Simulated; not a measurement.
## RbH (rocksalt): gap against strain (epitaxial in the xy plane)

RbH (rocksalt), relaxed with r2SCAN, then strained (epitaxial in the xy plane; changes of length per length, axes as in the cell below) with the atoms relaxed again within the symmetry that is left. The symmetry is Fm-3m (No. 225, cubic); conventional cell a = 6.004 Å, 27.06 Å³ an atom. Rb has 6 H at 3.00 Å; H has 6 Rb at 3.00 Å. Calculated for a static, non-magnetic cell.

```yaml
crystal:
  lattice:
    - [0.00000, 3.00212, 3.00212]
    - [3.00212, 0.00000, 3.00212]
    - [3.00212, 3.00212, 0.00000]
  atoms:
    - { symbol: Rb, position: [0.00000, 0.00000, 0.00000] }
    - { symbol: H, position: [0.50000, 0.50000, 0.50000] }
```

Gaps are the least over each mesh (PBE 8×8×8, r2SCAN 8×8×8 when unstrained) and the special points, which keep their unstrained names; stress is the change from the unstrained cell, compression positive.

```tsv
strain (%)	free normal strain (%)	gap, PBE (eV)	gap, r2SCAN (eV)	edges, r2SCAN	in-plane stress, r2SCAN (GPa)	energy rise, r2SCAN (meV/atom)
-5.15	+1.57	2.838	3.248	L	+2.16	16.6
-2.5	+0.77	2.885	3.296	L	+0.89	3.6
-1.54	+0.48	2.897	3.308	L	+0.52	1.3
0.0	0.00	2.911	3.323	L	0.00	0.0
```

Wall times with 2 atoms in the input: PBE single point (4 runs), 1.8 to 2.3 s each; r2SCAN single point (4 runs), 4.3 to 5.6 s each. They ran on 2 to 4 threads (processor not recorded). The times give a sense of scale, and aren't a controlled comparison. The program was a development build.
